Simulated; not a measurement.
# A free layer of W2CO2

An exercise on one series of results from a longer session: the logs are not shown, and one member is left open.

Computed with an electronic-structure code (DFT PBE+D3(BJ), scalar-relativistic, plane waves, PAW, unless a step's input says otherwise).

**The system as given**

The structure is trigonal, space group P-3m1 (No. 164). The conventional cell has a = 3.094 Å, b = 3.094 Å, c = 34.000 Å, α = 90.00°, β = 90.00°, γ = 120.00°. W (site symmetry 3m) has 3 C at 2.10 Å and 3 O at 2.12 Å as nearest neighbours. C (site symmetry -3m) is surrounded by 6 W at 2.10 Å. O (site symmetry 3m) is surrounded by 3 W at 2.12 Å.

Coordinates:

```xyz
5
Lattice="3.0944 0.0000 0.0000 -1.5472 2.6798 0.0000 0.0000 0.0000 34.0000" Properties=species:S:1:pos:R:3 pbc="T T T"
W     0.0000    1.7866   18.1069
W     1.5472    0.8933   15.8931
C     0.0000    0.0000   17.0000
O     1.5472    0.8933   19.2473
O     0.0000    1.7866   14.7527
```

The sheet was relaxed beforehand at this level: -22155.9505 eV a cell, work function 5.88 eV.

Set-up of the first run:

File input.yaml:

```yaml
crystal:
  lattice:
    - [3.1563025857, 0.0, 0.0]
    - [-1.5781512929, 2.7334382213, 0.0]
    - [0.0, 0.0, 34.0]
  atoms:
    - { symbol: W, position: [0.3333333333, 0.6666666667, 0.5325549731] }
    - { symbol: W, position: [0.6666666667, 0.3333333333, 0.4674450269] }
    - { symbol: C, position: [0.0, 0.0, 0.5] }
    - { symbol: O, position: [0.6666666667, 0.3333333333, 0.5660973764] }
    - { symbol: O, position: [0.3333333333, 0.6666666667, 0.4339026236] }
  periodic: [true, true, false]
basis:
  ecutwfc: 420
kpoints:
  mp_grid: { grid: [15, 15, 1] }
  band_path:
    path:
      - [0, 0, 0]
      - [0.5, 0, 0]
      - [0.333333333333, 0.333333333333, 0]
      - [0, 0, 0]
    npoints: 8
hamiltonian:
  xc: pbe
  dispersion: d3bj
scf:
  occupations: { method: gaussian, width: 0.1 }
output:
  forces: true
  stress: true
  eigenvalues: true
relax:
  adjacent_minimum: "off"
  f_tol: 0.01
  max_steps: 40
```

Steps of the session up to this table: Biaxial strain: +2 %; -2 % Biaxial strain; Biaxial strain: +4 %; -4 % Biaxial strain; Biaxial strain: +7 %.

One of the session's tables, all rows but one given; the rest of the session is left out.

It belongs to the step «Response to biaxial strain». 

| strain (%) | energy (meV/cell) | thickness (Å) |
| --- | --- | --- |
| -4 | 344.3 | 4.746 |
| -2 | 84.1 | 4.586 |
| 0 | 0.0 | 4.495 |
| +2 | 78.5 | 4.406 |
| +4 | ? | ? |
| +7 | 870.6 | 4.210 |

Estimate the missing values for strain (%) = +4.

Worked estimate for «energy (meV/cell)». A straight line through the neighbours (2, 78.5) and (7, 870.6) gives 78.5 + (870.6 − 78.5) × (4 − 2) / (7 − 2) = 395.3; a parabola fitted to 3 rows on both sides gives 293.2.

The run gave: energy (meV/cell): 300.1; thickness (Å): 4.326. In «energy (meV/cell)» the line misses by +95.2 and the parabola by -6.9.

To keep in mind: The final runs have no spin polarisation, so no magnetic state was tried and one may lie lower. Warnings in the runs' records: stress scf threshold loose.

Time and hardware: 8 of the runs behind this (inputs of 5 atoms) took 49 s to 2.2 min of wall time each (median 72 s), on one thread (processor not recorded). For example: PBE+D3(BJ) relaxation (5 runs), 64 to 83 s each; PBE+D3(BJ) cell relaxation, 79 s; PBE+D3(BJ) single point, 2.2 min. This isn't a like-for-like benchmark. The program was a development build.
